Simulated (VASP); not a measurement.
# Zn2SnN2 (P-6m2) in VASP: elastic constants with PBE

Aim: the elastic constants of Zn2SnN2 with PBE.

All numbers are computed with VASP 6.6.1; they aren't measurements. Logs are shortened: lines on timing, memory, paths and dates and some standing lists are left out, and cuts for length are marked.

### 1 The crystal as given

It takes space group P-6m2 (No. 187, hexagonal). The conventional cell has a = 3.378 Å, b = 3.378 Å, c = 8.311 Å, α = 90.00°, β = 90.00°, γ = 120.00°. Around Zn (site symmetry 3m) lie 3 N at 1.97 Å. Sn (site symmetry -6m2) is surrounded by 2 N at 2.20 Å. N (site symmetry 3m) is surrounded by 3 Zn at 1.97 Å and 1 Sn at 2.20 Å.

The cell was built by a generator and needn't be a form met in nature.

### 2 Elastic constants, PBE

Input file POSCAR:

```
Zn2SnN2
1.0
    3.3784090000      0.0000000000      0.0000000000
   -1.6892050000      2.9257880000      0.0000000000
    0.0000000000      0.0000000000      8.3110000000
Zn Sn N
2 1 2
Direct
    0.6666670000      0.3333330000      0.2991900000
    0.6666670000      0.3333330000      0.7008100000
    0.3333330000      0.6666670000      0.0000000000
    0.3333330000      0.6666670000      0.2651870000
    0.3333330000      0.6666670000      0.7348130000
```

Input file INCAR.step1:

```
SYSTEM = Zn2SnN2
  PREC = Accurate
  ENCUT = 520
  EDIFF = 1E-8
  ISMEAR = 0
  SIGMA = 0.1
  LREAL = .False.
  LASPH = .True.
  NELM = 100
  ALGO = Normal
  ISIF = 3
  LWAVE = .False.
  LCHARG = .False.
  GGA = PE
  KPAR = 8
  IBRION = 2
  NSW = 40
  EDIFFG = -0.002
```

Input file INCAR.step2:

```
SYSTEM = Zn2SnN2
  PREC = Accurate
  ENCUT = 520
  EDIFF = 1E-8
  ISMEAR = 0
  SIGMA = 0.1
  LREAL = .False.
  LASPH = .True.
  NELM = 100
  ALGO = Normal
  ISIF = 3
  LWAVE = .False.
  LCHARG = .False.
  GGA = PE
  KPAR = 8
  IBRION = 6
  NFREE = 2
  POTIM = 0.015
  NSW = 1
```

Input file KPOINTS:

```
Automatic mesh
0
Gamma
  10 10 4
  0 0 0
```

Potentials or basis: VASP PAW PBE potentials, release 64 (Zn, Sn_d, N).

Command:

```sh
$ cat potpaw_PBE.64/Zn/POTCAR potpaw_PBE.64/Sn_d/POTCAR potpaw_PBE.64/N/POTCAR > POTCAR
$ cp INCAR.step1 INCAR
$ mpirun -np 8 vasp_std > vasp.out
$ cp CONTCAR POSCAR
$ cp INCAR.step2 INCAR
$ mpirun -np 8 vasp_std > vasp.out
```

OUTCAR:

```text
SYSTEM = Zn2SnN2
   PREC = Accurate
   ENCUT = 520
   EDIFF = 1E-8
   ISMEAR = 0
   LREAL = .False.
   LASPH = .True.
   NELM = 100
   ISIF = 3
   GGA = PE
   IBRION = 6
   NFREE = 2
   POTIM = 0.015
   NSW = 1

 ion  position               nearest neighbor table
   1  0.667  0.333  0.299-   4 1.97   4 1.97   4 1.97   3 3.16   3 3.16   3 3.16
   2  0.667  0.333  0.701-   5 1.97   5 1.97   5 1.97   3 3.16   3 3.16   3 3.16
   3  0.333  0.667  0.000-   4 2.20   5 2.20   1 3.16   2 3.16   1 3.16   2 3.16   1 3.16   2 3.16

   4  0.333  0.667  0.265-   1 1.97   1 1.97   1 1.97   3 2.20
   5  0.333  0.667  0.735-   2 1.97   2 1.97   2 1.97   3 2.20

  LATTYP: Found a hexagonal cell.
 ALAT       =     3.3782371159
 C/A-ratio  =     2.4607363110

  Lattice vectors:

 A1 = (   3.3782371159,   0.0000000000,   0.0000000000)
 A2 = (  -1.6891190579,   2.9256391440,   0.0000000000)
 A3 = (   0.0000000000,   0.0000000000,   8.3129507384)

Analysis of symmetry for initial positions (statically):
=====================================================================
 Subroutine PRICEL returns:
 Original cell was already a primitive cell.

 Routine SETGRP: Setting up the symmetry group for a
 hexagonal supercell.

 Subroutine GETGRP returns: Found 12 space group operations
 (whereof 12 operations were pure point group operations)
 out of a pool of 24 trial point group operations.

The static configuration has the point symmetry D_3h.

Analysis of symmetry for dynamics (positions and initial velocities):
=====================================================================
 Subroutine PRICEL returns:
 Original cell was already a primitive cell.

 Routine SETGRP: Setting up the symmetry group for a
 hexagonal supercell.

 Subroutine GETGRP returns: Found 12 space group operations
 (whereof 12 operations were pure point group operations)
 out of a pool of 24 trial point group operations.

The dynamic configuration has the point symmetry D_3h.

 Subroutine INISYM returns: Found 12 space group operations
 (whereof 12 operations are pure point group operations),
 and found     1 'primitive' translations

----------------------------------------------------------------------------------------

                                     Primitive cell

  volume of cell :      82.1611

  direct lattice vectors                    reciprocal lattice vectors
     3.378237116  0.000000000  0.000000000     0.296012377  0.170902877  0.000000000
    -1.689119058  2.925639144  0.000000000    -0.000000000  0.341805654  0.000000000
     0.000000000  0.000000000  8.312950738     0.000000000  0.000000000  0.120294229

  length of vectors
     3.378237116  3.378237350  8.312950738     0.341805677  0.341805654  0.120294229

  position of ions in fractional coordinates (direct lattice)
     0.666667000  0.333333000  0.299190172
     0.666667000  0.333333000  0.700809828
     0.333333000  0.666667000  0.000000000
     0.333333000  0.666667000  0.265203876
     0.333333000  0.666667000  0.734796124

  ion indices of the primitive-cell ions
   primitive index   ion index
                 1           1
                 2           2
                 3           3
                 4           4
                 5           5

----------------------------------------------------------------------------------------

 KPOINTS: Automatic mesh

Automatic generation of k-mesh.
 Grid dimensions read from file:
 generate k-points for:   10   10    4

 Generating k-lattice:

  Cartesian coordinates                     Fractional coordinates (reciprocal lattice)
     0.029601238  0.017090288  0.000000000     0.100000000  0.000000000  0.000000000
    -0.000000000  0.034180565  0.000000000    -0.000000000  0.100000000  0.000000000
     0.000000000  0.000000000  0.030073557     0.000000000  0.000000000  0.250000000

  Length of vectors
     0.034180568  0.034180565  0.030073557

[... 77 lines left out ...]
   LORBIT       =      0    0 simple, 1 ext, 2 COOP (PROOUT), +10 PAW based schemes
   GGA     = PE    functional components
   LHFCALC =     F    Hartree Fock is set to
   AEXX    =    0.0000 exact exchange contribution
   IVDW    =     0    specifies the selected vdW correction
   LEPSILON=     F    determine dielectric tensor
   LRPA    =     F    only Hartree local field effects (RPA)
 finite differences with symmetry
 non-spin polarized calculation
 Gauss-broadening in eV      SIGMA  =   0.10
  energy-cutoff  :      520.00
  volume of cell :       82.16
 maximum number of plane-waves:      2238
 NGX is ok and might be reduce to    28
   NGX = 13   NGY = 13   NGZ = 31

--------------------------------------- Ionic step        1  -------------------------------------------

 number of electron      47.9999995 magnetization

 Free energy of the ion-electron system (eV)
  ---------------------------------------------------
  ext. energy  EPLUGINS =         0.00000000
  ---------------------------------------------------
  free energy    TOTEN  =       -21.04580118 eV

  energy without entropy =      -21.04041397  energy(sigma->0) =      -21.04310757

------------------------ aborting loop because EDIFF is reached ----------------------------------------

  FORCE on cell =-STRESS in cart. coord.  units (eV):
  Direction    XX          YY          ZZ          XY          YZ          ZX
  --------------------------------------------------------------------------------------
  -------------------------------------------------------------------------------------
  Total       -0.0036176     -0.0036176      0.0051879      0.0000000      0.0000000      0.0000000
  in kB       -0.0705454     -0.0705454      0.1011656      0.0000000      0.0000000      0.0000000
  external PRESSURE =      -0.0133084 kB  Pullay stress =       0.0000000 kB
[... 98 lines left out ...]
  FREE ENERGIE OF THE ION-ELECTRON SYSTEM (eV)
  ---------------------------------------------------
  free  energy   TOTEN  =       -21.0331978747 eV

  energy  without entropy=      -21.0270225749  energy(sigma->0) =      -21.03011022

[... ionic steps 4 to 22 ...]

--------------------------------------- Ionic step       23  -------------------------------------------

 number of electron      47.9999995 magnetization

------------------------ aborting loop because EDIFF is reached ----------------------------------------
[... 73 lines left out ...]
--------------------------------------- Ionic step       25  -------------------------------------------

 number of electron      47.9999996 magnetization

 Free energy of the ion-electron system (eV)
  ---------------------------------------------------
  ext. energy  EPLUGINS =         0.00000000
  ---------------------------------------------------
  free energy    TOTEN  =       -21.04501052 eV

  energy without entropy =      -21.03996749  energy(sigma->0) =      -21.04248901

 E-fermi :   3.6089     XC(G=0): -10.1628

 val. band max:        3.5419865256   @ k =   0.3000   0.3000   0.0000
 cond. band min:       3.6295631575   @ k =   0.3000   0.3000   0.2500
 fundamental gap:      0.0875766319
 Fermi energy:         3.6089450839

 k-point     1 :       0.0000    0.0000    0.0000
  band No.  band energies     occupation
      1     -17.9785      2.00000
      2     -17.9785      2.00000
      3     -17.9537      2.00000
      4     -17.7711      2.00000
      5     -17.7711      2.00000
      6     -11.1467      2.00000
[... 733 lines left out ...]
     27       7.0720      0.00000
     28       8.5950      0.00000

 [... further k-points ...]

------------------------ aborting loop because EDIFF is reached ----------------------------------------

  FORCE on cell =-STRESS in cart. coord.  units (eV):
  Direction    XX          YY          ZZ          XY          YZ          ZX
  --------------------------------------------------------------------------------------
  -------------------------------------------------------------------------------------
  Total       -0.0049323     -0.0049323      0.1513856      0.0000000      0.0000000     -0.0000000
  in kB       -0.0961821     -0.0961821      2.9520862      0.0000000      0.0000000     -0.0000000
  external PRESSURE =       0.9199074 kB  Pullay stress =       0.0000000 kB
[... 20 lines left out ...]
  FREE ENERGIE OF THE ION-ELECTRON SYSTEM (eV)
  ---------------------------------------------------
  free  energy   TOTEN  =       -21.0450105244 eV

  energy  without entropy=      -21.0399674938  energy(sigma->0) =      -21.04248901

 INTERNAL STRAIN TENSORS FROM STRAINED CELLS
 ============================================

 INTERNAL STRAIN TENSOR FOR ION    1 for displacements in x,y,z  (eV/Angst):
          X           Y           Z          XY          YZ          ZX
  --------------------------------------------------------------------------------
  x    -0.00000     0.00000    -0.00000    10.56202     0.00000    -3.10239
  y    10.60756   -10.61402    -0.00000     0.00019    -3.09965    -0.00001
  z    -4.22115    -4.21939    -6.76819    -0.00025     0.00006    -0.00005

 INTERNAL STRAIN TENSORS FROM DISPLACED ATOMS
 ============================================

 INTERNAL STRAIN TENSOR FOR ION    1 for displacements in x,y,z  (eV/Angst):
          X           Y           Z          XY          YZ          ZX
  --------------------------------------------------------------------------------
  x    -0.00001     0.00000     0.00000    10.56557     0.00000    -3.10843
  y    10.56557   -10.56557    -0.00000     0.00000    -3.10844     0.00000
  z    -4.22177    -4.22177    -6.83352     0.00000     0.00000     0.00000

 INTERNAL STRAIN TENSOR FOR ION    5 for displacements in x,y,z  (eV/Angst):
          X           Y           Z          XY          YZ          ZX
  --------------------------------------------------------------------------------
  x     0.00001    -0.00000     0.00000    -9.82279    -0.00000     0.82099
  y    -9.82279     9.82279     0.00000    -0.00000     0.82098    -0.00000
  z    -0.04258    -0.04258     9.24106     0.00000     0.00000    -0.00000

 Eigenvectors and eigenvalues of the dynamical matrix
 ----------------------------------------------------

   1 f  =   14.759477 THz    92.736526 2PiTHz  492.323146 cm-1    61.040263 meV
             X         Y         Z           dx          dy          dz
      1.689120  0.975212  2.487153    -0.192385    0.185445   -0.000000
      1.689120  0.975212  5.825798     0.192385   -0.185445   -0.000000
     -0.000002  1.950427  0.000000    -0.000000    0.000000    0.000000
     -0.000002  1.950427  2.204627     0.471348   -0.454345    0.000000
     -0.000002  1.950427  6.108324    -0.471348    0.454345    0.000000
[... 105 lines left out ...]
  15 f/i=    0.011411 THz     0.071697 2PiTHz    0.380630 cm-1     0.047192 meV
             X         Y         Z           dx          dy          dz
      1.689120  0.975212  2.487153     0.351097   -0.338551   -0.000000
      1.689120  0.975212  5.825798     0.351097   -0.338551   -0.000000
     -0.000002  1.950427  0.000000     0.467850   -0.451133   -0.000000
     -0.000002  1.950427  2.204627     0.162425   -0.156621   -0.000000
     -0.000002  1.950427  6.108324     0.162425   -0.156621   -0.000000

--------------------------------------------------------------------------------------------------------

 ELASTIC MODULI CONTR FROM IONIC RELAXATION (kBar)
 Direction    XX          YY          ZZ          XY          YZ          ZX
 --------------------------------------------------------------------------------
 XX        -644.1450    284.3210   -417.6609      0.0001     -0.0000      0.0000
 YY         284.3210   -644.1450   -417.6609      0.0001      0.0000     -0.0000
 ZZ        -417.6609   -417.6609  -1425.1201      0.0001     -0.0000      0.0000
 XY           0.0001      0.0001      0.0001   -464.2330      0.0000     -0.0000
 YZ          -0.0000      0.0000     -0.0000      0.0000   -417.5524      0.0001
 ZX          -0.0000      0.0000      0.0000     -0.0000      0.0001   -417.5524
 --------------------------------------------------------------------------------

 TOTAL ELASTIC MODULI (kBar)
 Direction    XX          YY          ZZ          XY          YZ          ZX
 --------------------------------------------------------------------------------
 XX        1488.5550    810.5872      6.5826     -0.0003     -0.0000      0.0000
 YY         810.5872   1488.5550      6.5826     -0.0003      0.0000     -0.0000
 ZZ           6.5826      6.5826    121.8758     -0.0000     -0.0000      0.0000
 XY          -0.0003     -0.0003     -0.0000    338.9839      0.0000     -0.0000
 YZ          -0.0000      0.0000     -0.0000      0.0000    -93.4705      0.0000
 ZX          -0.0000      0.0000      0.0000     -0.0000      0.0000    -93.4705
 --------------------------------------------------------------------------------
```

Run time: 15 min. Hardware: 8 MPI ranks of Intel Xeon Platinum 8488C (Sapphire Rapids), shared host; peak memory 0.81 GiB.

Results:

* Voigt bulk modulus: 53 GPa
* Highest phonon frequency at Γ, LO-TO splitting left out: 492 cm⁻¹

Phonon frequencies in cm⁻¹ (negative: imaginary):
```
              q point                                        frequencies
(0.000, 0.000, 0.000)  0 0 0 70 70 70 70 125 181 373 386 466 466 492 492
```

Elastic tensor in Voigt notation (GPa, in the Cartesian axes of the cell as first typed):
```
149  81   1   0   0   0
 81 149   1   0   0   0
  1   1  12   0   0   0
  0   0   0  -9   0   0
  0   0   0   0  -9   0
  0   0   0   0   0  34
```

Clamped-ion elastic tensor (GPa):
```
213  53  42   0   0   0
 53 213  42   0   0   0
 42  42 155   0   0   0
  0   0   0  32   0   0
  0   0   0   0  32   0
  0   0   0   0   0  80
```

Caveat: the elastic tensor has a negative eigenvalue, so either the cell is unstable as it stands or the mesh is too thin.
